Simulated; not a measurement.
**Levels of theory for Y₃GaN₄ (ordering on wurtzite)**

All numbers come from a plane-wave code. No magnetic order and no zero-point or thermal motion; the cell was built from a prototype and may be hypothetical.

The cell is an ordered 8-atom cell of Y₃GaN₄ on the wurtzite lattice (Cm) (no longer in that coordination); cell and atoms were relaxed with r2SCAN. The symmetry is Cm (No. 8, monoclinic); conventional cell a = 12.153 Å, b = 3.753 Å, c = 6.721 Å, β = 123.5°, 15.98 Å³ an atom. Ga has 4 N at 1.93–2.19 Å; Y has 5 N at 2.21–2.46 Å; N has 1 Ga at 2.10 Å and 4 Y at 2.26–2.57 Å; N has 1 Ga at 1.93 Å and 3 Y at 2.26–2.46 Å; Y has 5 N at 2.20–2.57 Å; Y has 4 N at 2.21–2.35 Å; N has 4 Y at 2.20–2.21 Å; N has 2 Ga at 2.19 Å and 3 Y at 2.35–2.57 Å.

```
CELL_PARAMETERS angstrom
6.05761 -1.87649 -0.59732
6.05761 1.87649 -0.59732
-3.15441 0.00000 5.93517
ATOMIC_POSITIONS crystal
Ga 0.99280 0.99280 0.34582
Y 0.28913 0.28913 0.94572
N 0.78609 0.78609 0.12957
N 0.04696 0.04696 0.67507
Y 0.53311 0.53311 0.84630
Y 0.75855 0.75855 0.43946
N 0.31630 0.31630 0.64627
N 0.52705 0.52705 0.22178
```

On this one geometry the levels give:

| level | k mesh | gap (eV) | kind | edges | least direct gap (eV) | rough cost |
| --- | --- | --- | --- | --- | --- | --- |
| PBE | 8×8×6 | 1.08 | direct | Γ | 1.08 | 90 core-seconds |
| PBE+SOC | 8×8×6 | 1.08 | direct | Γ | 1.08 | 9 core-minutes |
| r2SCAN | 8×8×6 | 1.42 | direct | Γ | 1.42 | 2.7 core-minutes |
| HSE06 | 4×4×4 | 2.07 | direct | Γ | 2.07 | 10 core-minutes |
| PBE0 | 4×4×4 | 2.73 | direct | Γ | 2.73 | 11 core-minutes |

PBE, PBE+SOC: smearing of 0.02 eV; the others have fixed occupations.
Wave cutoffs: 420 eV, 500 eV (r2SCAN).
Costs come from shared machines and give only the order; PBE's includes the band path. The runs had 4 threads of Arm Neoverse V2, on a shared host.

With HSE06 the gap is 2.07 eV and direct, at Γ. Spin-orbit coupling changes the PBE gap by 0.000 eV, to 1.08 eV.

r2SCAN covers 35 % of the step from PBE to HSE06, while HSE06 needs about 4 times r2SCAN's rough cost (on a coarser mesh). For gaps to 0.1 eV, spin-orbit coupling (up to 0.01 eV here) can be left out. All these functionals give a gap of the same kind, direct.

Only the levels marked +SOC include spin-orbit coupling.
